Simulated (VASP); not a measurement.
Write the native input for VASP 6.6.1 that does the following.

```yaml
Task: single point
Functional: PBE
Potentials_or_basis: VASP PAW PBE potentials, release 64 (Sn_d, O)
Cutoff: 520 eV
k_mesh: 3 × 5 × 1
Occupations: fermi-dirac, width 0.05 eV
Spin: no spin polarisation
Dipole_correction: no
Further_INCAR_settings: ALGO = Fast; EDIFF = 1e-06; NBANDS = 35
```

The structure of SnO2 lies in POSCAR:

```
SnO2
1.0
    4.7489690000      0.0000000000      0.0000000000
   -0.0259000000      3.1752170000      0.0000000000
    0.0000000000      0.0000000000     16.8598400000
Sn O
2 4
Direct
    0.0340470130      0.0084636735      0.0266982961
    0.4755797337      0.6029502865      0.1859259637
    0.3877437306      0.1809249573      0.0848447553
    0.8315293631      0.4732111223     -0.0199810318
    0.6934442209      0.0866451017      0.2195370775
    0.0690775499      0.6207777295      0.1938001784
```

The cell was built by a generator and needn't be a form met in nature.

The input as run:

INCAR

```
SYSTEM = SnO2
ALGO     = Fast           ! electronic algorithm
EDIFF    = 1E-6           ! SCF threshold, eV
ENCUT    = 520            ! plane-wave cutoff, eV
GGA      = PE             ! functional
ISIF     = 2              ! what is computed and relaxed
ISMEAR   = -1             ! smearing method
LASPH    = .True.         ! aspherical terms in the spheres
LCHARG   = .False.        ! write CHGCAR
LREAL    = .False.        ! projectors in reciprocal space
LWAVE    = .False.        ! write WAVECAR
NBANDS   = 35             ! bands
NELM     = 100            ! most SCF steps
PREC     = Accurate       ! precision mode
SIGMA    = 0.05           ! smearing width, eV
```

KPOINTS

```
k-points
0
Gamma
  3 5 1
  0 0 0
```

Potentials or basis: VASP PAW PBE potentials, release 64 (Sn_d, O).

Launch:

```sh
$ cat potpaw_PBE.64/Sn_d/POTCAR potpaw_PBE.64/O/POTCAR > POTCAR
$ mpirun -np 1 vasp_std > vasp.out
```

It gave:

| Property | Result |
| --- | --- |
| Largest force | 2.129 eV/Å |
| Band gap on the k mesh | 0.17 eV, direct |

Caveat: the k mesh is coarse (spacing up to 0.44 Å⁻¹), so the values aren't converged; spin-orbit coupling is left out, which moves the levels of the heavy elements.

Wall time 87 s on 1 thread of Intel(R) Xeon(R) 6975P-C (Granite Rapids), with other jobs on the host, peak memory 0.33 GiB.
